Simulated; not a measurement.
# Calculated 57Fe Mössbauer parameters for BN with Fe replacing B

Cell: a supercell of BN (zinc blende type, F-43m) built from a structure deposited in the COD, with the ions relaxed around the defect (PBE).

```
Fe B N
1.0
     0.00000    5.42250    5.42250
     5.42250    0.00000    5.42250
     5.42250    5.42250    0.00000
Fe B N
1 26 27
Direct
  0.00000 0.00000 0.00000
  0.00207 0.00207 0.33307
  0.00207 0.00207 0.66279
  0.00207 0.33307 0.00207
  0.00055 0.33315 0.33315
  0.00207 0.33307 0.66279
  0.00207 0.66279 0.00207
  0.00207 0.66279 0.33307
  0.00097 0.66634 0.66634
  0.33307 0.00207 0.00207
  0.33315 0.00055 0.33315
  0.33307 0.00207 0.66279
  0.33315 0.33315 0.00055
  0.33315 0.33315 0.33315
  0.33307 0.33307 0.66693
  0.33307 0.66279 0.00207
  0.33307 0.66693 0.33307
  0.33307 0.66693 0.66693
  0.66279 0.00207 0.00207
  0.66279 0.00207 0.33307
  0.66634 0.00097 0.66634
  0.66279 0.33307 0.00207
  0.66693 0.33307 0.33307
  0.66693 0.33307 0.66693
  0.66634 0.66634 0.00097
  0.66693 0.66693 0.33307
  0.66634 0.66634 0.66634
  0.09499 0.09499 0.09499
  0.08300 0.08300 0.41700
  0.09499 0.09499 0.71504
  0.08300 0.41700 0.08300
  0.08300 0.41700 0.41700
  0.08408 0.41628 0.74982
  0.09499 0.71504 0.09499
  0.08408 0.74982 0.41628
  0.08408 0.74982 0.74982
  0.41700 0.08300 0.08300
  0.41700 0.08300 0.41700
  0.41628 0.08408 0.74982
  0.41700 0.41700 0.08300
  0.41668 0.41668 0.41668
  0.41668 0.41668 0.74997
  0.41628 0.74982 0.08408
  0.41668 0.74997 0.41668
  0.41628 0.74982 0.74982
  0.71504 0.09499 0.09499
  0.74982 0.08408 0.41628
  0.74982 0.08408 0.74982
  0.74982 0.41628 0.08408
  0.74997 0.41668 0.41668
  0.74982 0.41628 0.74982
  0.74982 0.74982 0.08408
  0.74982 0.74982 0.41628
  0.75000 0.75000 0.75000
```

Atom numbers follow the list; atoms alike are taken as one site, whose name carries the number of the first.

Level of theory: DFT, PBE+U (U = 4.0 eV on Fe d), plane waves and PAW, scalar-relativistic, collinear spin, 420 eV cutoff, Γ-centred 3×3×3 k-points, Fermi–Dirac smearing 0.01 eV, cell charge -1. Start moments as typed (μB): 4 on each Fe, none on the rest.

Isomer shifts (against α-Fe) follow from the electron density at the nucleus, δ = α(ρ − ρ₀), with α = -0.366 mm s⁻¹ a₀³ and ρ₀ = 14904.00 a₀⁻³ from a line fitted to 10 measured compounds at this level of theory (rms miss 0.11 mm/s). ΔE_Q = ½eQV_zz(1 + η²/3)^½ with Q = 0.160 b for the 14.4 keV state. B_c is the Fermi-contact field along the atom's own moment; orbital and dipolar fields are not included.

(1) Where do the absorption lines lie when the magnetic splitting is averaged out (above the ordering temperature, with the gradients of this state)?

(2) And the six lines of Fe from the contact field alone, leaving the quadrupole term aside?

Answers

(1) Fe (1 atom a cell): δ = -0.10, |ΔE_Q| = 3.14 mm/s, a doublet at -1.67 and 1.47 mm/s.

(2) With |B_c| = 16.5 T and nuclear moments 0.090604 and -0.15532 μN the lines lie at -2.76, -1.64, -0.52, 0.32, 1.44, 2.56 mm/s, in the ratio 3:2:1:1:2:3 for a powder.

The defect repeats with the cell of 54 atoms, so it feels its images: sites between two images don't show the values beside a lone defect, and zeros or small values of η there can come from the images' arrangement. The relaxation keeps the site symmetry -43m of the start, so the impurity can't leave its site; a start off the site could end lower. A uniform background compensates the cell's charge. The electronic state that the run reached has lower symmetry than the atoms (orbital or charge order), so like atoms can differ and cubic sites can carry a gradient. With these PAW files V_zz is typically within 2 to 3 % of all-electron values, but misses above 10 % occur on Fe. The cell keeps the host's lattice, where the PBE+U pressure is 14 GPa (in a charged cell this depends on the convention for the mean potential). Semilocal functionals underestimate the core's spin polarisation, so contact fields of ionic iron come out too small in magnitude. On Fe B_c is a small difference of large parts, and can be wrong severalfold and even in sign.

Hardware: 1 thread of Arm Neoverse V2 (aarch64; 8 cores open to the job, memory cap 3.0 GiB, no GPU), a shared host with a load of 0.9 a core. Wall time 18 min, CPU time 18 min, peak memory 2.1 GiB.
